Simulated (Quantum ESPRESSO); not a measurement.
# Tuning the work function of Au(111), part 6 of 12

Aim: how a monolayer of each of several elements shifts the work function of Au(111).

Quantum ESPRESSO 7.5; plane-wave DFT, PBE, GBRV ultrasoft pseudopotentials.

So far. Step 9 (Self-consistent run, Li overlayer): Inside the slab this potential holds the local part of the pseudopotentials, which can be repulsive at the nuclei; only its value in the vacuum has a meaning of its own. Step 10 (Projections on atomic orbitals, Li overlayer): The atomic orbitals miss 0.1 % of the occupied states; for empty states the projections can miss much more.

## (11) Relaxing the ions, Na overlayer

System of this step: Au(111), 5 layers, one monolayer of Na on fcc sites. The cell holds 6 atoms: 5 Au and 1 Na. Its edges and angles: a = 2.885 Å, b = 2.885 Å, c = 28.422 Å, α = 90.0°, β = 90.0°, γ = 60.0°. It derives from Au. Vacuum lies along c.

Input file Na.relax.in:

```
&control
  prefix = 'Na.relax'
  outdir = './out'
  pseudo_dir = './pseudo'
  nstep = 40
  forc_conv_thr = 0.001
  calculation = 'relax'
/
&system
  ibrav = 0
  nat = 6
  ntyp = 2
  ecutwfc = 40
  ecutrho = 200
  occupations = 'smearing'
  smearing = 'mv'
  degauss = 0.02
/
&electrons
  conv_thr = 1e-07
  mixing_beta = 0.4
  electron_maxstep = 120
  mixing_mode = 'local-TF'
/
&ions
/
ATOMIC_SPECIES
  Au  196.9666  au_pbe_v1.uspp.F.UPF
  Na  22.9898  na_pbe_v1.5.uspp.F.UPF
CELL_PARAMETERS angstrom
  2.88499566724111 0.00000000000000 0.00000000000000
  1.44249783362056 2.49847953763884 0.00000000000000
  0.00000000000000 0.00000000000000 28.42235639317470
ATOMIC_POSITIONS crystal
  Au  0.666666666700 0.666666666700 0.292023641009 0 0 0
  Au  0.000000000000 0.000000000000 0.374901677781 0 0 0
  Au  0.333333333300 0.333333333300 0.457779714553 0 0 0
  Au  0.666666666700 0.666666666700 0.540657751325
  Au  0.000000000000 0.000000000000 0.623535788096
  Na  0.333333333333 0.333333333333 0.712167666397
K_POINTS automatic
  12 12 1 0 0 0
```

The run is started by

```bash
$ OMP_NUM_THREADS=1 mpirun -n 4 pw.x -nk 4 -in Na.relax.in > Na.relax.out
```

Log:

```text
[banner, memory and clock lines left out]
Program PWSCF v.7.5 starts
[...]
Message from routine setup:
[...]
number of electrons       =        64.00
     number of Kohn-Sham states=           38
     kinetic-energy cutoff     =      40.0000  Ry
     charge density cutoff     =     200.0000  Ry
[...]
number of k points=    19  Marzari-Vanderbilt smearing, width (Ry)=  0.0200
[...]
Dense  grid:    66193 G-vectors     FFT dimensions: (  25,  25, 243)
[...]
negative rho (up, down):  2.507E-04 0.000E+00
     Starting wfcs are   50 randomized atomic wfcs
[...]
negative rho (up, down):  6.924E-04 0.000E+00
[...]
estimated scf accuracy    <       1.03400554 Ry
[...]
negative rho (up, down):  1.589E-03 0.000E+00
[...]
estimated scf accuracy    <       0.39735044 Ry
[...]
negative rho (up, down):  1.045E-03 0.000E+00
[...]
estimated scf accuracy    <       0.01362068 Ry
[...]
negative rho (up, down):  8.352E-04 0.000E+00
[...]
estimated scf accuracy    <       0.00778021 Ry
[...]
negative rho (up, down):  3.837E-04 0.000E+00
[...]
estimated scf accuracy    <       0.00193110 Ry
[...]
negative rho (up, down):  8.036E-05 0.000E+00
[...]
estimated scf accuracy    <       0.00037852 Ry
[...]
negative rho (up, down):  7.928E-06 0.000E+00
[...]
estimated scf accuracy    <       0.00002816 Ry
[...]
negative rho (up, down):  6.243E-07 0.000E+00
[...]
estimated scf accuracy    <       0.00001869 Ry
[...]
negative rho (up, down):  4.966E-07 0.000E+00
[...]
estimated scf accuracy    <       0.00000928 Ry
[...]
negative rho (up, down):  3.851E-06 0.000E+00
[...]
estimated scf accuracy    <       0.00001150 Ry
[...]
negative rho (up, down):  1.586E-05 0.000E+00
[...]
estimated scf accuracy    <       0.00000116 Ry
[...]
negative rho (up, down):  5.227E-05 0.000E+00
[...]
estimated scf accuracy    <       0.00000107 Ry
[...]
negative rho (up, down):  4.844E-05 0.000E+00
[...]
estimated scf accuracy    <       0.00000030 Ry
[...]
negative rho (up, down):  7.077E-05 0.000E+00
[...]
estimated scf accuracy    <       0.00000010 Ry
[...]
negative rho (up, down):  6.167E-05 0.000E+00
[...]
the Fermi energy is     4.9658 ev
!    total energy              =    -670.23339078 Ry
     estimated scf accuracy    <       0.00000004 Ry
     smearing contrib. (-TS)   =      -0.00029499 Ry
     internal energy E=F+TS    =    -670.23309579 Ry
[...]
one-electron contribution =   -4717.86718502 Ry
     hartree contribution      =    2407.89893026 Ry
     xc contribution           =    -325.67353193 Ry
     ewald contribution        =    1965.40869090 Ry
     convergence has been achieved in  15 iterations
     negative rho (up, down):  6.167E-05 0.000E+00
[...]
Total force =     0.021069     Total SCF correction =     0.000480
[...]
negative rho (up, down):  6.161E-05 0.000E+00
[...]
negative rho (up, down):  6.188E-05 0.000E+00
[...]
estimated scf accuracy    <       0.00001578 Ry
[...]
negative rho (up, down):  6.305E-05 0.000E+00
[...]
estimated scf accuracy    <       0.00000704 Ry
[...]
negative rho (up, down):  6.366E-05 0.000E+00
[...]
estimated scf accuracy    <       0.00000102 Ry
[...]
negative rho (up, down):  6.391E-05 0.000E+00
[...]
estimated scf accuracy    <       0.00000022 Ry
[...]
negative rho (up, down):  6.077E-05 0.000E+00
[...]
the Fermi energy is     4.9659 ev
!    total energy              =    -670.23378700 Ry
     estimated scf accuracy    <       0.00000003 Ry
     smearing contrib. (-TS)   =      -0.00031864 Ry
     internal energy E=F+TS    =    -670.23346836 Ry
[...]
one-electron contribution =   -4714.43188896 Ry
     hartree contribution      =    2406.17697372 Ry
     xc contribution           =    -325.67141624 Ry
     ewald contribution        =    1963.69286311 Ry
     convergence has been achieved in   5 iterations
     negative rho (up, down):  6.077E-05 0.000E+00
[...]
Total force =     0.016629     Total SCF correction =     0.000915
[...]
negative rho (up, down):  6.098E-05 0.000E+00
[...]
negative rho (up, down):  5.894E-05 0.000E+00
[...]
estimated scf accuracy    <       0.00001939 Ry
[...]
negative rho (up, down):  5.528E-05 0.000E+00
[...]
estimated scf accuracy    <       0.00000995 Ry
[...]
negative rho (up, down):  5.461E-05 0.000E+00
[...]
estimated scf accuracy    <       0.00000118 Ry
[...]
negative rho (up, down):  5.433E-05 0.000E+00
[...]
estimated scf accuracy    <       0.00000026 Ry
[...]
negative rho (up, down):  5.494E-05 0.000E+00
[...]
estimated scf accuracy    <       0.00000002 Ry
[...]
negative rho (up, down):  5.550E-05 0.000E+00
[...]
estimated scf accuracy    <       0.00000002 Ry
[...]
negative rho (up, down):  5.670E-05 0.000E+00
[...]
estimated scf accuracy    <          4.1E-09 Ry
[...]
negative rho (up, down):  5.764E-05 0.000E+00
[...]
estimated scf accuracy    <          4.0E-09 Ry
[...]
negative rho (up, down):  5.956E-05 0.000E+00
[...]
the Fermi energy is     4.9651 ev
!    total energy              =    -670.23411786 Ry
     estimated scf accuracy    <          1.3E-09 Ry
     smearing contrib. (-TS)   =      -0.00034460 Ry
     internal energy E=F+TS    =    -670.23377325 Ry
[...]
one-electron contribution =   -4710.24512713 Ry
     hartree contribution      =    2404.08802259 Ry
     xc contribution           =    -325.66915847 Ry
     ewald contribution        =    1961.59248975 Ry
     convergence has been achieved in   9 iterations
     negative rho (up, down):  5.956E-05 0.000E+00
[...]
Total force =     0.013151     Total SCF correction =     0.000170
[...]
negative rho (up, down):  6.068E-05 0.000E+00
[...]
negative rho (up, down):  5.855E-05 0.000E+00
[...]
estimated scf accuracy    <       0.00002694 Ry
[...]
negative rho (up, down):  5.653E-05 0.000E+00
[...]
estimated scf accuracy    <       0.00001506 Ry
[...]
negative rho (up, down):  5.601E-05 0.000E+00
[...]
estimated scf accuracy    <       0.00000318 Ry
[...]
negative rho (up, down):  5.578E-05 0.000E+00
[...]
estimated scf accuracy    <       0.00000040 Ry
[...]
negative rho (up, down):  5.582E-05 0.000E+00
[...]
estimated scf accuracy    <       0.00000004 Ry
[...]
negative rho (up, down):  5.627E-05 0.000E+00
[...]
estimated scf accuracy    <       0.00000002 Ry
[...]
negative rho (up, down):  5.640E-05 0.000E+00
[...]
estimated scf accuracy    <          6.8E-09 Ry
[...]
negative rho (up, down):  5.672E-05 0.000E+00
[...]
estimated scf accuracy    <          3.5E-09 Ry
[...]
negative rho (up, down):  5.754E-05 0.000E+00
[...]
the Fermi energy is     4.9647 ev
!    total energy              =    -670.23446938 Ry
     estimated scf accuracy    <          4.3E-10 Ry
     smearing contrib. (-TS)   =      -0.00038563 Ry
     internal energy E=F+TS    =    -670.23408375 Ry
[...]
one-electron contribution =   -4703.27850370 Ry
     hartree contribution      =    2400.60653213 Ry
     xc contribution           =    -325.66585560 Ry
     ewald contribution        =    1958.10374343 Ry
     convergence has been achieved in   9 iterations
     negative rho (up, down):  5.754E-05 0.000E+00
[...]
Total force =     0.009536     Total SCF correction =     0.000091
[...]
negative rho (up, down):  6.248E-05 0.000E+00
[...]
negative rho (up, down):  5.700E-05 0.000E+00
[...]
estimated scf accuracy    <       0.00005990 Ry
[...]
negative rho (up, down):  5.316E-05 0.000E+00
[...]
estimated scf accuracy    <       0.00003155 Ry
[...]
negative rho (up, down):  5.216E-05 0.000E+00
[...]
estimated scf accuracy    <       0.00000839 Ry
[...]
negative rho (up, down):  5.164E-05 0.000E+00
[...]
estimated scf accuracy    <       0.00000124 Ry
[...]
negative rho (up, down):  5.169E-05 0.000E+00
[...]
estimated scf accuracy    <       0.00000015 Ry
[...]
negative rho (up, down):  5.248E-05 0.000E+00
[...]
estimated scf accuracy    <       0.00000007 Ry
[...]
negative rho (up, down):  5.284E-05 0.000E+00
[...]
estimated scf accuracy    <       0.00000002 Ry
[...]
negative rho (up, down):  5.330E-05 0.000E+00
[...]
estimated scf accuracy    <          8.3E-09 Ry
[...]
negative rho (up, down):  5.494E-05 0.000E+00
[...]
the Fermi energy is     4.9636 ev
!    total energy              =    -670.23478553 Ry
     estimated scf accuracy    <          1.9E-09 Ry
     smearing contrib. (-TS)   =      -0.00045100 Ry
     internal energy E=F+TS    =    -670.23433453 Ry
[...]
one-electron contribution =   -4691.60177487 Ry
     hartree contribution      =    2394.77175133 Ry
     xc contribution           =    -325.66101561 Ry
     ewald contribution        =    1952.25670462 Ry
     convergence has been achieved in   9 iterations
     negative rho (up, down):  5.494E-05 0.000E+00
[...]
Total force =     0.008779     Total SCF correction =     0.000220
[...]
negative rho (up, down):  6.547E-05 0.000E+00
[...]
negative rho (up, down):  5.760E-05 0.000E+00
[...]
estimated scf accuracy    <       0.00007413 Ry
[...]
negative rho (up, down):  5.405E-05 0.000E+00
[...]
estimated scf accuracy    <       0.00003640 Ry
[...]
negative rho (up, down):  5.268E-05 0.000E+00
[...]
estimated scf accuracy    <       0.00000988 Ry
[...]
negative rho (up, down):  5.202E-05 0.000E+00
[...]
estimated scf accuracy    <       0.00000233 Ry
[...]
negative rho (up, down):  5.190E-05 0.000E+00
[...]
estimated scf accuracy    <       0.00000033 Ry
[...]
negative rho (up, down):  5.216E-05 0.000E+00
[...]
estimated scf accuracy    <       0.00000014 Ry
[...]
negative rho (up, down):  5.235E-05 0.000E+00
[...]
estimated scf accuracy    <       0.00000001 Ry
[...]
negative rho (up, down):  5.262E-05 0.000E+00
[...]
estimated scf accuracy    <          5.2E-09 Ry
[...]
negative rho (up, down):  5.362E-05 0.000E+00
[...]
the Fermi energy is     4.9622 ev
!    total energy              =    -670.23498792 Ry
     estimated scf accuracy    <          8.9E-10 Ry
     smearing contrib. (-TS)   =      -0.00052795 Ry
     internal energy E=F+TS    =    -670.23445997 Ry
[...]
one-electron contribution =   -4677.51443930 Ry
     hartree contribution      =    2387.73079949 Ry
     xc contribution           =    -325.65568894 Ry
     ewald contribution        =    1945.20486878 Ry
     convergence has been achieved in   9 iterations
     negative rho (up, down):  5.362E-05 0.000E+00
[...]
Total force =     0.010999     Total SCF correction =     0.000124
[...]
negative rho (up, down):  7.220E-05 0.000E+00
[...]
negative rho (up, down):  6.037E-05 0.000E+00
[...]
estimated scf accuracy    <       0.00010024 Ry
[...]
negative rho (up, down):  5.581E-05 0.000E+00
[...]
estimated scf accuracy    <       0.00004231 Ry
[...]
negative rho (up, down):  5.361E-05 0.000E+00
[...]
estimated scf accuracy    <       0.00001005 Ry
[...]
negative rho (up, down):  5.277E-05 0.000E+00
[...]
estimated scf accuracy    <       0.00000245 Ry
[...]
negative rho (up, down):  5.261E-05 0.000E+00
[...]
estimated scf accuracy    <       0.00000047 Ry
[...]
negative rho (up, down):  5.272E-05 0.000E+00
[...]
estimated scf accuracy    <       0.00000012 Ry
[...]
negative rho (up, down):  5.289E-05 0.000E+00
[...]
estimated scf accuracy    <       0.00000001 Ry
[...]
negative rho (up, down):  5.302E-05 0.000E+00
[...]
estimated scf accuracy    <          3.6E-09 Ry
[...]
negative rho (up, down):  5.397E-05 0.000E+00
[...]
the Fermi energy is     4.9496 ev
!    total energy              =    -670.23650624 Ry
     estimated scf accuracy    <          7.9E-10 Ry
     smearing contrib. (-TS)   =      -0.00123911 Ry
     internal energy E=F+TS    =    -670.23526713 Ry
[...]
one-electron contribution =   -4552.99027732 Ry
     hartree contribution      =    2325.48788874 Ry
     xc contribution           =    -325.61079511 Ry
     ewald contribution        =    1882.87791657 Ry
     convergence has been achieved in  10 iterations
     negative rho (up, down):  5.570E-05 0.000E+00
[...]
Total force =     0.010315     Total SCF correction =     0.000172
[...]
negative rho (up, down):  1.175E-04 0.000E+00
[...]
negative rho (up, down):  7.702E-05 0.000E+00
[...]
estimated scf accuracy    <       0.00029999 Ry
[...]
negative rho (up, down):  6.183E-05 0.000E+00
[...]
estimated scf accuracy    <       0.00010563 Ry
[...]
negative rho (up, down):  5.614E-05 0.000E+00
[...]
estimated scf accuracy    <       0.00000608 Ry
[...]
negative rho (up, down):  5.510E-05 0.000E+00
[...]
estimated scf accuracy    <       0.00000234 Ry
[...]
negative rho (up, down):  5.501E-05 0.000E+00
[...]
estimated scf accuracy    <       0.00000021 Ry
[...]
negative rho (up, down):  5.504E-05 0.000E+00
[...]
estimated scf accuracy    <       0.00000007 Ry
[...]
negative rho (up, down):  5.511E-05 0.000E+00
[...]
estimated scf accuracy    <       0.00000002 Ry
[...]
negative rho (up, down):  5.505E-05 0.000E+00
[...]
estimated scf accuracy    <          7.9E-09 Ry
[...]
negative rho (up, down):  5.457E-05 0.000E+00
[...]
the Fermi energy is     4.9483 ev
!    total energy              =    -670.23674848 Ry
     estimated scf accuracy    <          6.6E-10 Ry
     smearing contrib. (-TS)   =      -0.00136116 Ry
     internal energy E=F+TS    =    -670.23538733 Ry
[...]
one-electron contribution =   -4531.74144126 Ry
     hartree contribution      =    2314.86616047 Ry
     xc contribution           =    -325.60317805 Ry
     ewald contribution        =    1872.24307151 Ry
     convergence has been achieved in   9 iterations
     negative rho (up, down):  5.457E-05 0.000E+00
[...]
Total force =     0.007574     Total SCF correction =     0.000163
[...]
negative rho (up, down):  7.435E-05 0.000E+00
[...]
negative rho (up, down):  6.073E-05 0.000E+00
[...]
estimated scf accuracy    <       0.00008325 Ry
[...]
negative rho (up, down):  5.715E-05 0.000E+00
[...]
estimated scf accuracy    <       0.00003346 Ry
[...]
negative rho (up, down):  5.643E-05 0.000E+00
[...]
estimated scf accuracy    <       0.00000268 Ry
[...]
negative rho (up, down):  5.631E-05 0.000E+00
[...]
estimated scf accuracy    <       0.00000039 Ry
[...]
```

Run time: 9.4 min. Hardware: 4 MPI ranks of Arm Neoverse V1, shared host; peak memory 0.86 GiB; 38 min of CPU time.

The steps of the relaxation:

```
step  energy less that of the first step (eV)  largest force (eV/Å)
   1                                   0.0000                0.4838
   2                                  -0.0054                0.3967
   3                                  -0.0099                0.3229
   4                                  -0.0147                0.2203
   5                                  -0.0190                0.1544
   6                                  -0.0217                0.2297
   7                                  -0.0246                0.2561
   8                                  -0.0284                0.2444
   9                                  -0.0349                0.2110
  10                                  -0.0424                0.1848
  11                                  -0.0457                0.1428
  12                                  -0.0474                0.1134
  13                                  -0.0481                0.1230
  14                                  -0.0490                0.1122
  15                                  -0.0499                0.0877
  16                                  -0.0507                0.0380
  17                                  -0.0509                0.0164
```

The atoms that moved most (Å):

| atom | dx | dy | dz | length |
| --- | --- | --- | --- | --- |
| Na6 | 0.000 | 0.000 | 0.257 | 0.257 |
| Au5 | 0.000 | 0.000 | 0.238 | 0.238 |
| Au4 | 0.000 | 0.000 | 0.080 | 0.080 |

The relaxation lowers the energy by 8 meV an atom. On the free atoms the largest force ends at 0.016 eV/Å.

Numbers from this step:

- free energy: -9119.0407 eV
- Fermi energy: 4.951 eV

[end of part 6 of 12]

[Logs are printed without paths, hosts, clocks, repeated set-up lines and the standing remarks that a program may print on its own settings, such as how far it seeks lower states.]

[Hosts, paths, dates, database ids (printed as entryN), source tags and the programs' standing remarks are cut or masked in the printed files.]

[Maps of the electrostatic potential energy from the unnamed code leave out the sawtooth potential of an applied field or a dipole correction, so their vacuum need not be flat; planar profiles and work functions include it.]
